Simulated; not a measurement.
## GaSiBi: start and end of a relaxation

The cell of GaSiBi is invented: Janus sheet modelled on a layer of BiTe2, with Si on the Bi sites and Bi on the Te sites (top face changed Bi to Ga).

Only a and b repeat, and vacuum parts the sheet from its images along c. Symmetry isn't written into the files.

start.xyz

```xyz
3
Lattice="3.8753 0.0000 0.0000 -1.9377 3.3561 0.0000 0.0000 0.0000 17.0000" Properties=species:S:1:pos:R:3 pbc="T T F"
Ga    1.9377    1.1187    9.9798
Si    0.0000    0.0000    8.6560
Bi    0.0000    2.2374    7.0202
```

All numbers below come from DFT PBE, scalar-relativistic, plane waves, PAW. Cutoff 420 eV, Gaussian smearing, Γ-centred meshes. In-plane cell and atoms relax first on a coarse mesh and then on a converged one. The steps can't lower the symmetry of their start. No spin polarisation.

end.xyz

```xyz
3
Lattice="4.1958 0.0000 0.0000 -2.0979 3.6337 0.0000 0.0000 0.0000 29.7192" Properties=species:S:1:pos:R:3 pbc="T T F"
Ga    2.0979    1.2112    9.6714
Si    0.0000    0.0000    8.7486
Bi    0.0000    2.4225    7.2360
```

The symmetry stays p3m1 (No. 69). The area per atom grows by 17.2 %, from 4.3 to 5.1 Å². The shortest distance goes from 2.60 Å (Ga–Si) to 2.59 Å (Ga–Si). The energy falls by about 0.11 eV/atom (the start's value is from the coarse mesh). The program sets the height of the box itself, so the height of the cell differs between start and end.

- Layer group: p3m1 (No. 69)
- In-plane cell: a = 4.196 Å, b = 4.196 Å, γ = 120.0°
- Area per atom: 5.08 Å²
- Thickness between the outermost nuclei: 2.44 Å
- Energy over the elements: +0.371 eV/atom
- Gap on the 12×12×1 mesh of the 3-atom cell: 0.39 eV

Energies over the elements count from the elements' standard structures at the same level, with no fitted energy shifts. The separate elements lie lower, so it is unstable against them.

The last run used Gaussian smearing of 0.02 eV. These runs have no spin–orbit coupling, which can matter for Bi. Kohn–Sham gaps at this level usually fall short of measured ones. The missing spin–orbit coupling can work the other way here. Small gaps are read on the mesh alone, and bands can cross between its points. A structure relaxed within its symmetry needn't be a true minimum. In all, the 3 runs took 6 min on 1 thread of Intel(R) Xeon(R) Processor @ 2.50GHz (Skylake/Cascade Lake) (shared host).
